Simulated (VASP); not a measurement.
# MgSe in VASP: one cell, several levels of theory

MgSe in the rocksalt structure, under -1.8 % strain along [111] alone is computed at one geometry. Runs: PBE, r2SCAN. The results are then set beside those of the unnamed code for the same cell.

Code: VASP 6.6.1. PAW datasets, plane waves. Spin-unpolarised throughout; all numbers are computed.

## (1) The system as given

The cell comes from an earlier relaxation with r2SCAN in another program, then strained, with the atoms relaxed again.

It is trigonal, R-3m (No. 166); conventional cell a = 3.870 Å, c = 9.312 Å, 20.13 Å³ an atom. Mg has 6 Se at 2.72 Å; Se has 6 Mg at 2.72 Å.

Coordinates:

```cif
data_structure
_symmetry_space_group_name_H-M 'R-3m:H'
_symmetry_Int_Tables_number 166
_cell_length_a 3.8697
_cell_length_b 3.8697
_cell_length_c 9.3119
_cell_angle_alpha 90.000
_cell_angle_beta 90.000
_cell_angle_gamma 120.000
_cell_volume 120.76
loop_
_atom_site_label
_atom_site_type_symbol
_atom_site_symmetry_multiplicity
_atom_site_Wyckoff_symbol
_atom_site_fract_x
_atom_site_fract_y
_atom_site_fract_z
_atom_site_occupancy
Mg1 Mg 3 a 0.00000 0.00000 0.00000 1
Se1 Se 3 b 0.33333 0.66667 0.16667 1
```

## (2) PBE

Contents of INCAR:

```
ENCUT = 520.000000
SIGMA = 0.020000
EDIFF = 1.00e-07
GGA = PE
PREC = Accurate
IBRION = -1
ISIF = 2
ISMEAR = -1
NBANDS = 11
NELM = 120
NSW = 0
LASPH = .TRUE.
LCHARG = .TRUE.
LELF = .TRUE.
LWAVE = .FALSE.
LREAL = .FALSE.
```

Contents of KPOINTS:

```
KPOINTS created by Atomic Simulation Environment
0
Gamma
8 8 8
0 0 0
```

Contents of KPOINTS_OPT:

```
special points
6
Reciprocal
0.0000000000 0.0000000000 0.0000000000 1
0.5000000000 0.0000000000 0.5000000000 1
0.6250000000 0.2500000000 0.6250000000 1
0.3750000000 0.3750000000 0.7500000000 1
0.5000000000 0.5000000000 0.5000000000 1
0.5000000000 0.2500000000 0.7500000000 1
```

Contents of POSCAR:

```
Mg Se
 1.0000000000000000
    -0.0321055607000000    2.7041638154999998    2.7041638154999998
     2.7041638154999998   -0.0321055607000000    2.7041638154999998
     2.7041638154999998    2.7041638154999998   -0.0321055607000000
 Mg  Se
   1   1
Cartesian
  0.0000000000000000  0.0000000000000000  0.0000000000000000
  2.6881110351500004  2.6881110351500004  2.6881110351500004
```

The run uses the recommended PBE PAW datasets (8 valence electrons a neutral cell).

The run is started by

```
$ mpirun -np 1 vasp_std
```

Printed to the terminal (iteration lines stand in OSZICAR):

```text
POSCAR found type information on POSCAR MgSe
 POSCAR found :  2 types and       2 ions
 LDA part: xc-table for (Slater+PW92), standard interpolation
 POSCAR, INCAR and KPOINTS ok, starting setup
 FFT: planning ... GRIDC
 FFT: planning ... GRID_SOFT
 FFT: planning ... GRID
 WAVECAR not read
 entering main loop
 Start KPOINTS_OPT (optional k-point list driver)
k-point batch [1-6\6]
```

OSZICAR:

```text
N       E                     dE             d eps       ncg     rms          rms(c)
DAV:   1     0.233013826262E+02    0.23301E+02   -0.34676E+03  1502   0.591E+02
DAV:   2    -0.622653448533E+01   -0.29528E+02   -0.27798E+02  1746   0.930E+01
DAV:   3    -0.776798240713E+01   -0.15414E+01   -0.15385E+01  1781   0.231E+01
DAV:   4    -0.777569887833E+01   -0.77165E-02   -0.77161E-02  1586   0.193E+00
DAV:   5    -0.777574346283E+01   -0.44585E-04   -0.44584E-04  1728   0.150E-01    0.299E+00
DAV:   6    -0.752058317485E+01    0.25516E+00   -0.44369E-01  1574   0.250E+00    0.190E+00
DAV:   7    -0.747840443471E+01    0.42179E-01   -0.20565E-01  1661   0.183E+00    0.947E-01
DAV:   8    -0.747805632937E+01    0.34811E-03   -0.96839E-03  1589   0.522E-01    0.254E-01
DAV:   9    -0.747796033735E+01    0.95992E-04   -0.28997E-04  1592   0.911E-02    0.116E-01
DAV:  10    -0.747797180551E+01   -0.11468E-04   -0.12886E-04  1634   0.491E-02    0.236E-02
DAV:  11    -0.747796867796E+01    0.31275E-05   -0.18949E-05  1640   0.175E-02    0.554E-03
DAV:  12    -0.747796890143E+01   -0.22347E-06   -0.66425E-07  1655   0.475E-03    0.139E-03
DAV:  13    -0.747796887730E+01    0.24133E-07   -0.70001E-09   847   0.512E-04
   1 F= -.74779689E+01 E0= -.74779689E+01  d E =-.260183E-12
       N       E                     dE             ncg
DAV:   1     0.137549408250E+04   -0.13424E+04      140
DAV:   2     0.123046392811E+04   -0.14503E+03      169
DAV:   3     0.122459788251E+04   -0.58660E+01      162
DAV:   4     0.122456797312E+04   -0.29909E-01      156
DAV:   5     0.122456777276E+04   -0.20035E-03      161
DAV:   6     0.122456777079E+04   -0.19694E-05      164
DAV:   7     0.122456777077E+04   -0.20492E-07      161
```

The lines after F= are the extra pass for the points of KPOINTS_OPT, at fixed density; their E is not a total energy.

Parts of OUTCAR:

```text
k-points           NKPTS =     65   k-points in BZ     NKDIM =     65   number of bands    NBANDS=     11

   NELECT =       8.0000    total number of electrons

   dimension x,y,z NGX =    28 NGY =   28 NGZ =   28
   dimension x,y,z NGXF=    56 NGYF=   56 NGZF=   56

  energy-cutoff  :      520.00
  volume of cell :       40.25
      direct lattice vectors                 reciprocal lattice vectors
    -0.032105561  2.704163815  2.704163815    -0.181639322  0.183821772  0.183821772
     2.704163815 -0.032105561  2.704163815     0.183821772 -0.181639322  0.183821772
     2.704163815  2.704163815 -0.032105561     0.183821772  0.183821772 -0.181639322

 k-points in reciprocal lattice and weights: KPOINTS created by Atomic Simulation Env
   0.00000000  0.00000000  0.00000000       0.002
   0.12500000  0.00000000  0.00000000       0.012
   0.25000000  0.00000000  0.00000000       0.012
   0.37500000  0.00000000  0.00000000       0.012
   0.50000000  0.00000000  0.00000000       0.006
   0.12500000  0.12500000  0.00000000       0.012
   0.25000000  0.12500000 -0.00000000       0.023
   0.37500000  0.12500000  0.00000000       0.023
[... 57 more k-points ...]

 E-fermi :   3.8460

 k-point     1 :       0.0000    0.0000    0.0000
  band No.  band energies     occupation
      1      -9.6980      2.00000
      2       3.2236      2.00000
      3       3.2236      2.00000
      4       3.3919      2.00000
      5       5.9106      0.00000
      6      10.5918      0.00000
      7      10.5918      0.00000
      8      10.8932      0.00000
      9      13.2629      0.00000
     10      13.2629      0.00000
     11      14.2389      0.00000

 k-point     2 :       0.1250    0.0000    0.0000
  band No.  band energies     occupation
      1      -9.5651      2.00000
      2       2.0217      2.00000
      3       3.1282      2.00000
      4       3.2686      2.00000
      5       6.8792      0.00000
      6      10.3370      0.00000
      7      10.8335      0.00000
      8      11.0693      0.00000
      9      12.2254      0.00000
     10      12.3306      0.00000
     11      14.1129      0.00000

 k-point     3 :       0.2500    0.0000    0.0000
  band No.  band energies     occupation
      1      -9.2088      2.00000
      2       0.2186      2.00000
      3       2.9217      2.00000
      4       3.0391      2.00000
      5       7.4446      0.00000
      6      10.3335      0.00000
      7      10.4592      0.00000
      8      11.0422      0.00000
      9      12.7431      0.00000
     10      13.0307      0.00000
     11      13.3502      0.00000

 k-point     4 :       0.3750    0.0000    0.0000
  band No.  band energies     occupation
      1      -8.7824      2.00000
      2      -1.1802      2.00000
      3       2.7415      2.00000
      4       2.8393      2.00000
      5       7.2606      0.00000
      6       9.6172      0.00000
      7       9.7555      0.00000
      8      12.0464      0.00000
      9      13.5941      0.00000
     10      14.6378      0.00000
     11      14.9981      0.00000

 k-point     5 :       0.5000    0.0000    0.0000
  band No.  band energies     occupation
      1      -8.5755      2.00000
      2      -1.7236      2.00000
      3       2.6730      2.00000
      4       2.7632      2.00000
      5       7.1486      0.00000
      6       9.3602      0.00000
      7       9.5066      0.00000
      8      11.9875      0.00000
      9      14.7125      0.00000
     10      16.9812      0.00000
     11      17.3625      0.00000

 k-point     6 :       0.1250    0.1250    0.0000
  band No.  band energies     occupation
      1      -9.5195      2.00000
      2       2.0871      2.00000
      3       2.8610      2.00000
      4       2.9878      2.00000
      5       7.2829      0.00000
      6       9.6982      0.00000
      7      10.8801      0.00000
      8      11.2994      0.00000
      9      11.4727      0.00000
     10      13.5226      0.00000
     11      15.0452      0.00000

 k-point     7 :       0.2500    0.1250   -0.0000
  band No.  band energies     occupation
      1      -9.2368      2.00000
      2       0.7148      2.00000
      3       2.6315      2.00000
      4       2.7124      2.00000
      5       8.0078      0.00000
      6       9.4765      0.00000
      7       9.8195      0.00000
      8      11.5229      0.00000
      9      12.4422      0.00000
     10      13.8252      0.00000
     11      14.7631      0.00000

 k-point     8 :       0.3750    0.1250    0.0000
  band No.  band energies     occupation
      1      -8.8276      2.00000
      2      -0.7019      2.00000
      3       2.3100      2.00000
      4       2.5107      2.00000
      5       7.8841      0.00000
      6       9.0674      0.00000
      7      10.6862      0.00000
      8      10.9122      0.00000
      9      13.5708      0.00000
     10      14.8898      0.00000
     11      15.6257      0.00000

 k-point     9 :       0.5000    0.1250   -0.0000
  band No.  band energies     occupation
      1      -8.5331      2.00000
      2      -1.4935      2.00000
      3       1.9822      2.00000
      4       2.5189      2.00000
      5       7.8002      0.00000
      6       8.8012      0.00000
      7      10.0630      0.00000
      8      12.7486      0.00000
      9      13.6547      0.00000
     10      16.0072      0.00000
     11      17.2278      0.00000

 k-point    10 :      -0.3750    0.1250   -0.0000
  band No.  band energies     occupation
      1      -8.6048      2.00000
      2      -1.3139      2.00000
      3       1.8360      2.00000
      4       2.7168      2.00000
      5       7.9882      0.00000
      6       8.9688      0.00000
      7       9.8723      0.00000
      8      12.6505      0.00000
      9      14.1448      0.00000
     10      14.6244      0.00000
     11      16.3949      0.00000

 k-point    11 :      -0.2500    0.1250    0.0000
  band No.  band energies     occupation
      1      -8.9744      2.00000
      2      -0.2727      2.00000
      3       1.9736      2.00000
      4       3.0145      2.00000
      5       8.2575      0.00000
      6       9.6485      0.00000
      7      10.1631      0.00000
      8      10.9334      0.00000
      9      12.6077      0.00000
     10      14.5147      0.00000
     11      15.3184      0.00000

 k-point    12 :      -0.1250    0.1250    0.0000
  band No.  band energies     occupation
      1      -9.3591      2.00000
      2       1.0841      2.00000
      3       2.4856      2.00000
      4       3.2471      2.00000
      5       7.8419      0.00000
      6      10.0008      0.00000
      7      10.6773      0.00000
      8      10.9435      0.00000
      9      11.3992      0.00000
     10      13.3558      0.00000
     11      15.0738      0.00000

 k-point    13 :       0.2500    0.2500    0.0000
  band No.  band energies     occupation
      1      -9.0471      2.00000
      2       0.5242      2.00000
      3       2.1595      2.00000
      4       2.2991      2.00000
      5       7.3511      0.00000
      6       8.3853      0.00000
      7      10.7396      0.00000
      8      12.8565      0.00000
      9      12.9574      0.00000
     10      14.2689      0.00000
     11      16.6790      0.00000

 k-point    14 :       0.3750    0.2500   -0.0000
  band No.  band energies     occupation
      1      -8.7155      2.00000
      2      -0.3186      2.00000
      3       1.6598      2.00000
      4       2.0632      2.00000
      5       6.8626      0.00000
      6       8.4259      0.00000
      7      11.2145      0.00000
      8      12.5018      0.00000
      9      14.2274      0.00000
     10      15.9812      0.00000
     11      17.0978      0.00000

 k-point    15 :       0.5000    0.2500   -0.0000
  band No.  band energies     occupation
      1      -8.4209      2.00000
      2      -0.9462      2.00000
      3       0.9368      2.00000
      4       2.0652      2.00000
      5       6.8790      0.00000
      6       9.5138      0.00000
      7      11.3587      0.00000
      8      11.6274      0.00000
      9      14.8945      0.00000
     10      17.0838      0.00000
     11      17.5248      0.00000

 k-point    16 :      -0.3750    0.2500    0.0000
  band No.  band energies     occupation
      1      -8.3830      2.00000
      2      -0.9828      2.00000
      3       0.4969      2.00000
      4       2.3053      2.00000
      5       7.3160      0.00000
      6      10.1927      0.00000
      7      10.9246      0.00000
      8      12.2319      0.00000
      9      14.0026      0.00000
     10      14.9624      0.00000
     11      16.6413      0.00000

[... the tables of k-points 17 to 65 left out ...]

  Total        0.5833526      0.5833526      0.5833526      0.1291132      0.1291132      0.1291132
  in kB       23.2191754     23.2191754     23.2191754      5.1390932      5.1390932      5.1390932
  external PRESSURE =      23.2191754 kB  Pullay stress =       0.0000000 kB

 POSITION                                       TOTAL-FORCE (eV/Angst)
 -----------------------------------------------------------------------------------
      0.00000      0.00000      0.00000         0.000000     -0.000000     -0.000000
      2.68811      2.68811      2.68811        -0.000000      0.000000      0.000000
 -----------------------------------------------------------------------------------
    total drift:                                0.000000      0.000000      0.000000

  FREE ENERGIE OF THE ION-ELECTRON SYSTEM (eV)
  ---------------------------------------------------
  free  energy   TOTEN  =        -7.4779688773 eV

  energy  without entropy=       -7.4779688773  energy(sigma->0) =       -7.47796888
```

Hardware: 1 MPI rank of Intel Xeon Platinum 8488C, shared host.

The levels at the points of KPOINTS_OPT are read from vasprun.xml.

Near the gap, in eV above the top of the last filled band v; c is the band after it:

| point | v−1 | v | c | c+1 |
| --- | --- | --- | --- | --- |
| Γ | -0.17 | 0.00 | 2.52 | 7.20 |
| X | -1.99 | -1.84 | 1.70 | 3.83 |
| U | -3.44 | -1.63 | 2.87 | 6.28 |
| K | -3.44 | -1.63 | 2.87 | 6.28 |
| L | -0.79 | -0.79 | 3.61 | 5.86 |
| W | -3.45 | -2.68 | 4.45 | 6.86 |

The PBE gap is 1.70 eV and indirect (Γ to (0.50, 0.50, 0.00)), with 2.52 eV as the least direct one. The pressure is 2.32 GPa; the forces vanish within 0.01 eV/Å.

Axes a, b and c in the maps are those of this run's conventional cell (a, b, c = 3.870, 3.870, 9.312 Å).

Density in a lattice plane of the grid's cell (edges 3.87 and 9.31 Å, at 0.000 of the third edge), which holds Mg and Se.

Ten even steps from ' ' (-0.34 e/Å³) to '@' (0.82 e/Å³):
```
--------======------
------====++====----
------==++**++==----
------==++**++==----
------====++====----
----------==--------
======----------====
%%##++==------==++##
%%@@%%++------++%%@@
  **@@**==--==**@@**
%%@@%%++------++%%@@
%%##++==------==++##
======----------====
----------==--------
------====++====----
------==++**++==----
------==++**++==----
------====++====----
--------======------
--------------------
```
Columns run along the first of these edges and rows up along the second, over one cell in 10 and 20 even steps from the bottom left corner. Atoms in the plane (fractional): Mg at (0.00, 0.00), Se at (1.00, 0.50).

ELF in the same plane.

Ten even steps from ' ' (0.00) to '@' (0.86):
```
    ::==========::  
  ..==##%%%%%%##==..
  ..==##@@@@@@##==..
    --##@@@@@@##--  
    ..++%%@@%%++..  
......::==**==::....
##**==::......::==**
@@@@@@##::..::##@@@@
%%@@@@%%==..==%%@@@@
==##@@@@==..==@@@@##
%%@@@@%%==..==%%@@@@
@@@@@@##::..::##@@@@
##**==::......::==**
......::==**==::....
    ..++%%@@%%++..  
    --##@@@@@@##--  
  ..==##@@@@@@##==..
  ..==##%%%%%%##==..
    ::==========::  
      ..........    
```
Columns run along the first of these edges and rows up along the second, over one cell in 10 and 20 even steps from the bottom left corner. Atoms in the plane (fractional): Mg at (0.00, 0.00), Se at (1.00, 0.50).

Both are smooth fields of the valence electrons: close to the nuclei they are not physical.

The highest ELF values outside the cores: 0.87 in the shell around Se, 0.9 Å from Se.

(Continued in part 2 of 2.)

Wall times with 2 atoms in the input: PBE single point, 32 s; r2SCAN single point, 85 s. They ran on one MPI rank of Intel Xeon Platinum 8488C. This isn't a like-for-like benchmark. The machines were shared with other jobs.
